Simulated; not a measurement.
A relaxation of cell and atoms of AlIn3N4 as one 8-atom ordering (Cm) on the zincblende lattice with the program, at the level r2SCAN. The starting cell comes from a relaxation with PBE.

```yaml
crystal:
  lattice:
    - [5.7303485954, -1.719807689, 0.0046069147]
    - [5.7303485954, 1.719807689, 0.0046069147]
    - [-1.0371432637, 0.0, 5.9046091581]
  atoms:
    - { symbol: Al, position: [-5.45469e-05, -5.45469e-05, -0.0016420244] }
    - { symbol: In, position: [0.4998974969, 0.4998974969, 0.499658074] }
    - { symbol: In, position: [0.2541854992, 0.2541854992, 0.7599558103] }
    - { symbol: In, position: [0.7449418345, 0.7449418345, 0.2387843684] }
    - { symbol: "N", position: [0.5503828106, 0.5503828106, 0.1549104803] }
    - { symbol: "N", position: [0.0603236971, 0.0603236971, 0.7168708243] }
    - { symbol: "N", position: [0.8320549317, 0.8320549317, 0.9455186693] }
    - { symbol: "N", position: [0.308268277, 0.308268277, 0.4359437979] }
kpoints:
  mp_grid: { grid: [8, 8, 4] }
hamiltonian:
  xc: r2scan
scf:
  occupations: { method: fermi_dirac, width: 0.02 }
relax:
  f_tol: 0.005
  cell: {}
```

The trajectory has 5 recorded frames, each with positions in Å and forces in eV/Å. The last, and any step after a large change of cell, is solved on a basis re-selected at its cell; pressure is positive in compression.

Step 1: energy 0.0 meV/atom from step 1, largest force component 0.061 eV/Å, pressure -4.04 GPa
```xyz
8
Lattice="5.7303 -1.7198 0.0046 5.7303 1.7198 0.0046 -1.0371 0.0000 5.9046" Properties=species:S:1:pos:R:3:forces:R:3 pbc="T T T"
Al    0.0011    0.0000   -0.0097   -0.0567    0.0000   -0.0610
In    5.2110    0.0000    2.9549   -0.0418    0.0000    0.0259
In    2.1250    0.0000    4.4896    0.0403    0.0000    0.0040
In    8.2899    0.0000    1.4168    0.0421    0.0000    0.0143
N     6.1471    0.0000    0.9198    0.0494    0.0000    0.0584
N    -0.0521    0.0000    4.2334    0.0119    0.0000   -0.0294
N     8.5553    0.0000    5.5906   -0.0419    0.0000   -0.0077
N     3.0808    0.0000    2.5769   -0.0032    0.0000   -0.0046
```

Step 2: energy -5.0 meV/atom from step 1, largest force component 0.167 eV/Å, pressure +0.20 GPa
```xyz
8
Lattice="5.6772 -1.7037 0.0044 5.6772 1.7037 0.0044 -1.0277 0.0000 5.8469" Properties=species:S:1:pos:R:3:forces:R:3 pbc="T T T"
Al    0.0007    0.0000   -0.0101   -0.0291    0.0000   -0.0232
In    5.1630    0.0000    2.9251   -0.0108    0.0000   -0.0083
In    2.1028    0.0000    4.4439    0.0111    0.0000   -0.0014
In    8.2138    0.0000    1.4045    0.0052    0.0000   -0.0002
N     6.0950    0.0000    0.9211   -0.0694    0.0000   -0.1349
N    -0.0482    0.0000    4.1835   -0.0855    0.0000    0.1366
N     8.4670    0.0000    5.5341    0.1674    0.0000    0.0278
N     3.0535    0.0000    2.5520    0.0113    0.0000    0.0038
```

Step 3: energy -5.2 meV/atom from step 1, largest force component 0.044 eV/Å, pressure -0.07 GPa
```xyz
8
Lattice="5.6805 -1.7034 0.0061 5.6805 1.7034 0.0061 -1.0265 0.0000 5.8532" Properties=species:S:1:pos:R:3:forces:R:3 pbc="T T T"
Al    0.0006    0.0000   -0.0095   -0.0172    0.0000   -0.0177
In    5.1669    0.0000    2.9298   -0.0049    0.0000    0.0045
In    2.1069    0.0000    4.4506    0.0027    0.0000   -0.0058
In    8.2177    0.0000    1.4063    0.0053    0.0000    0.0032
N     6.0951    0.0000    0.9180   -0.0070    0.0000   -0.0264
N    -0.0493    0.0000    4.1941   -0.0169    0.0000    0.0315
N     8.4796    0.0000    5.5443    0.0441    0.0000    0.0077
N     3.0561    0.0000    2.5555   -0.0061    0.0000    0.0030
```

Step 4: energy -5.2 meV/atom from step 1, largest force component 0.004 eV/Å, pressure 0.00 GPa
```xyz
8
Lattice="5.6791 -1.7032 0.0058 5.6791 1.7032 0.0058 -1.0266 0.0000 5.8524" Properties=species:S:1:pos:R:3:forces:R:3 pbc="T T T"
Al    0.0006    0.0000   -0.0098   -0.0035    0.0000   -0.0029
In    5.1651    0.0000    2.9293    0.0029    0.0000   -0.0002
In    2.1064    0.0000    4.4503   -0.0015    0.0000   -0.0023
In    8.2160    0.0000    1.4051   -0.0029    0.0000    0.0007
N     6.0930    0.0000    0.9159    0.0026    0.0000    0.0018
N    -0.0502    0.0000    4.1951    0.0013    0.0000    0.0013
N     8.4792    0.0000    5.5433    0.0028    0.0000    0.0013
N     3.0544    0.0000    2.5551   -0.0015    0.0000    0.0003
```

Step 5: energy -5.1 meV/atom from step 1, largest force component 0.003 eV/Å, pressure 0.00 GPa
```xyz
8
Lattice="5.6791 -1.7032 0.0058 5.6791 1.7032 0.0058 -1.0266 0.0000 5.8524" Properties=species:S:1:pos:R:3:forces:R:3 pbc="T T T"
Al    0.0006    0.0000   -0.0098   -0.0034    0.0000   -0.0028
In    5.1651    0.0000    2.9293    0.0028    0.0000   -0.0002
In    2.1064    0.0000    4.4503   -0.0015    0.0000   -0.0024
In    8.2160    0.0000    1.4051   -0.0028    0.0000    0.0008
N     6.0930    0.0000    0.9159    0.0026    0.0000    0.0018
N    -0.0502    0.0000    4.1951    0.0013    0.0000    0.0013
N     8.4792    0.0000    5.5433    0.0027    0.0000    0.0013
N     3.0544    0.0000    2.5551   -0.0015    0.0000    0.0004
```

The walk took 4 steps and changed the volume by -2.7 %. The last SCF, on a fresh basis, lies 5.1 meV an atom below the first. At the end: the symmetry is Cm (No. 8, monoclinic); conventional cell a = 11.358 Å, b = 3.406 Å, c = 5.942 Å, β = 99.9°, 14.15 Å³ an atom. Around Al lie 4 N at 1.88–1.98 Å; around In lie 4 N at 2.14–2.22 Å; around In lie 4 N at 2.12–2.17 Å; around In lie 4 N at 2.12–2.18 Å; around N lie 2 Al at 1.98 Å and 2 In at 2.18–2.22 Å; around N lie 1 Al at 1.91 Å and 3 In at 2.17–2.18 Å; around N lie 1 Al at 1.88 Å and 3 In at 2.14–2.15 Å; around N lie 4 In at 2.12–2.14 Å.

Run as `dft run input.yaml --threads 2 --pin off --max-ram 18432MiB --backend cpu --events-out ev --progress --plain --runs-dir out`.

Problem. It ran on 2 threads of AMD EPYC 7R13 Processor (Zen 3) (shared host), load about 1.4 per core. About how long did it take, and how much host memory at the peak?

Solution. About 95 s, with a peak of 1.1 GiB.

Simulation only: spin-unpolarised, and no claim that this is the phase found in nature.
